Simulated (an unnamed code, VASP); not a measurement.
**Ca in VASP and in the unnamed code**

The input INCAR:

```
PREC = Accurate ; ENCUT = 520
EDIFF = 1E-7 ; ISMEAR = -1
SIGMA = 0.1 ; LREAL = False
LASPH = True ; NELM = 100
ALGO = Fast ; ISIF = 2
LWAVE = False ; LCHARG = False
LDIPOL = True ; IDIPOL = 3
DIPOL = 0.5 0.5 0.500 ; GGA = PS
NBANDS = 33
```

Contents of KPOINTS:

```
regular mesh
0
Gamma
  11 11 1
```

POSCAR

```
Ca
1.0
    3.8579598800      0.0000000000      0.0000000000
   -1.9289799400      3.3410912629      0.0000000000
    0.0000000000      0.0000000000     32.6000000000
Ca
5
Direct
    0.8333333330      0.1666666670      0.3067477885
    0.1666666670      0.8333333330      0.4033738939
    0.5000000000      0.5000000000      0.5000000000
    0.8333333330      0.1666666670      0.5966261061
    0.1666666670      0.8333333330      0.6932522115
```

Input for the unnamed code:

```yaml
crystal:
  lattice:
    - [3.85795988, 0.0, 0.0]
    - [-1.92897994, 3.3410912629, 0.0]
    - [0.0, 0.0, 32.6]
  atoms:
    - { symbol: Ca, position: [0.833333333, 0.166666667, 0.3067477885] }
    - { symbol: Ca, position: [0.166666667, 0.833333333, 0.4033738939] }
    - { symbol: Ca, position: [0.5, 0.5, 0.5] }
    - { symbol: Ca, position: [0.833333333, 0.166666667, 0.5966261061] }
    - { symbol: Ca, position: [0.166666667, 0.833333333, 0.6932522115] }
kpoints:
  mp_grid: { grid: [11, 11, 1] }
scf:
  occupations: { method: fermi_dirac, width: 0.1 }
hamiltonian:
  xc: pbesol
  pseudopotentials: { kind: all_electron, lapw: { basis_error: 0.001 } }
output:
  forces: true
  stress: true
  eigenvalues: true
  populations: true
  dos: { projected: true, de: 0.2, e_range: [-14, 8] }
efield:
  axis: 3
  amplitude: 0
  dipole_correction: true
```

The slab is cut from a database's or a generator's crystal, which needn't be the stable form of the element.

Alike in both runs: task single point; functional PBEsol; k mesh 11 × 11 × 1; occupations fermi-dirac, width 0.1 eV; no spin polarisation.

```csv
,VASP,unnamed code
version,VASP 6.6.1,unnamed code
potentials or method,"VASP PAW PBE potentials, release 64 (Ca_sv)","all-electron LAPW, scalar-relativistic"
plane-wave cutoff (eV),520,see its input
```

The unnamed code gave:

```
rms of the force components (eV/Å) : 0.038
```

Task: Estimate VASP's values.

Result: rms of the force components (eV/Å): 0.037.

Atom by atom the forces differ by 0.001 eV/Å (rms over components). The unnamed code ran all-electron here, so the differences hold the error of VASP's frozen core and of both bases.

Caveats: the PAW data sets were made with another functional, which shifts forces and pressure a little (VASP).

Cost of the runs:

- unnamed code: 18 s of wall time on 2 threads of an Arm Neoverse V1, started by `dft run input.yaml --threads 2 --pin off --max-ram 5120MiB --backend cpu --events-out ev --progress --plain --runs-dir out`.

Each time is that of a single run on a shared host, so it is rough. A run may also have computed things that aren't shown. The unnamed code was a development build. These times show the scale of the cost.
